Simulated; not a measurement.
Computed with DFT PBE, scalar-relativistic, plane waves, PAW. Settings: cutoff 420 eV, Γ-centred meshes spaced at most about 0.3 Å⁻¹ (2π included), Gaussian smearing. No spin polarisation.

All energies are static (0 K, no zero-point motion).

Two forms of InRhC6N6 were relaxed alike.

1.

```
In Rh C N
1.0
     0.00000    5.47420    5.47420
     5.47420    0.00000    5.47420
     5.47420    5.47420    0.00000
In Rh C N
1 1 6 6
Direct
  0.00000 0.00000 0.00000
  0.50000 0.50000 0.50000
  0.78754 0.21246 0.21246
  0.21246 0.78754 0.21246
  0.21246 0.21246 0.78754
  0.21246 0.78754 0.78754
  0.78754 0.21246 0.78754
  0.78754 0.78754 0.21246
  0.68135 0.31865 0.31865
  0.31865 0.68135 0.31865
  0.31865 0.31865 0.68135
  0.31865 0.68135 0.68135
  0.68135 0.31865 0.68135
  0.68135 0.68135 0.31865
```

2.

```
In Rh C N
1.0
     0.00000    5.38635    5.38635
     5.38635    0.00000    5.38635
     5.38635    5.38635    0.00000
In Rh C N
1 1 6 6
Direct
  0.50000 0.50000 0.50000
  0.00000 0.00000 0.00000
  0.81392 0.18608 0.18608
  0.18608 0.81392 0.18608
  0.18608 0.18608 0.81392
  0.18608 0.81392 0.81392
  0.81392 0.18608 0.81392
  0.81392 0.81392 0.18608
  0.70595 0.29405 0.29405
  0.29405 0.70595 0.29405
  0.29405 0.29405 0.70595
  0.29405 0.70595 0.70595
  0.70595 0.29405 0.70595
  0.70595 0.70595 0.29405
```

Question: Which placement of the atoms is lower in energy, and by how much?

Answer: Cell 2 is lower, by 238 meV/atom. The two share one framework of sites and differ in which element sits where. Cell 1 has space group Fm-3m (No. 225), 23.4 Å³/atom and a gap of 3.72 eV on its mesh; cell 2 has space group Fm-3m (No. 225), 22.3 Å³/atom and a gap of 4.98 eV. The shortest distance is 1.16 Å (C–N) in cell 1 and 1.16 Å (C–N) in cell 2. The denser one is the lower, and pressure would at first widen the difference. Even the lower one lies +0.23 eV/atom against the reference forms of the elements (uncorrected), so neither is stable at this level. In cell 1, around In lie 6 C at 2.33 Å; Rh is surrounded by 6 N at 1.99 Å; C has 1 N at 1.16 Å and 1 In at 2.33 Å; around N lie 1 C at 1.16 Å and 1 Rh at 1.99 Å. In cell 2, around In lie 6 N at 2.22 Å; Rh is surrounded by 6 C at 2.00 Å; C has 1 N at 1.16 Å and 1 Rh at 2.00 Å; N is surrounded by 1 C at 1.16 Å and 1 In at 2.22 Å. Both come from invented guesses.

Kohn–Sham gaps at this level usually fall short of measured ones. Cells relaxed within their symmetry can be saddle points.
